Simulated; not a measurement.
The calculation used DFT PBE, scalar-relativistic, plane waves, PAW. All cells share a 420 eV cutoff and Γ-centred k meshes spaced at most about 0.3 Å⁻¹ (about 0.25 or finer for metals, 2π included). No spin polarisation in the final relaxations.

All energies are static (0 K, no zero-point motion).

Two forms of GeW2 were relaxed alike.

A.

```xyz
3
Lattice="2.7802 0.0000 0.0000 -1.3901 2.4077 0.0000 0.0000 0.0000 12.9814" Properties=species:S:1:pos:R:3 pbc="T T T"
Ge    0.0000    0.0000    6.4907
W     1.3901    0.8026    8.7079
W     1.3901    0.8026    4.2735
```

B.

```xyz
3
Lattice="3.0769 0.0000 0.0000 0.0000 3.0769 0.0000 0.0000 0.0000 5.4700" Properties=species:S:1:pos:R:3 pbc="T T T"
Ge    0.0000    0.0000    0.0000
W     1.5384    1.5384    1.5061
W     1.5384    1.5384    3.9640
```

Question: Which form is favoured at zero pressure, and by what margin per atom?

Answer: B is lower, by 0.32 eV/atom. A has space group P-6m2 (No. 187), 29.0 Å³/atom and no gap on its mesh; B has space group P4/mmm (No. 123), 17.3 Å³/atom and no gap. Counting Ge atoms around W (those within 1.25 times the shortest such distance or 1.15 times the sum of covalent radii, 1.27 where that leaves under three), A has W 3 and B has W 4. Even the lower one lies +0.94 eV/atom against the reference forms of the elements (uncorrected), so neither is stable at this level. In A, Ge has 6 W at 2.74 Å and 6 Ge at 2.78 Å; around W lie 3 Ge at 2.74 Å and 6 W at 2.78 Å. In B, Ge has 8 W at 2.65 Å and 4 Ge at 3.08 Å; W is surrounded by 1 W at 2.46 Å, 4 Ge at 2.65 Å and 5 W at 3.01–3.08 Å. Both come from invented guesses. A third cell relaxed alike, in P4/nmm, lies 0.58 eV/atom below the lower of the two.

These runs have no spin–orbit coupling, which can matter for W. Cells relaxed within their symmetry can be saddle points.

Time and hardware: 3 of the runs behind this (PBE cell relaxation; inputs of 3 to 6 atoms) took 4.1 to 5.6 min of wall time each, on one thread of Intel Xeon at 2.5 GHz (Skylake/Cascade Lake). Launch command: `dft run input.yaml --threads 1 --pin off --max-ram 2560MiB --backend cpu --events-out ev --progress --plain --runs-dir out`. The hosts were shared, and the program was a development build.
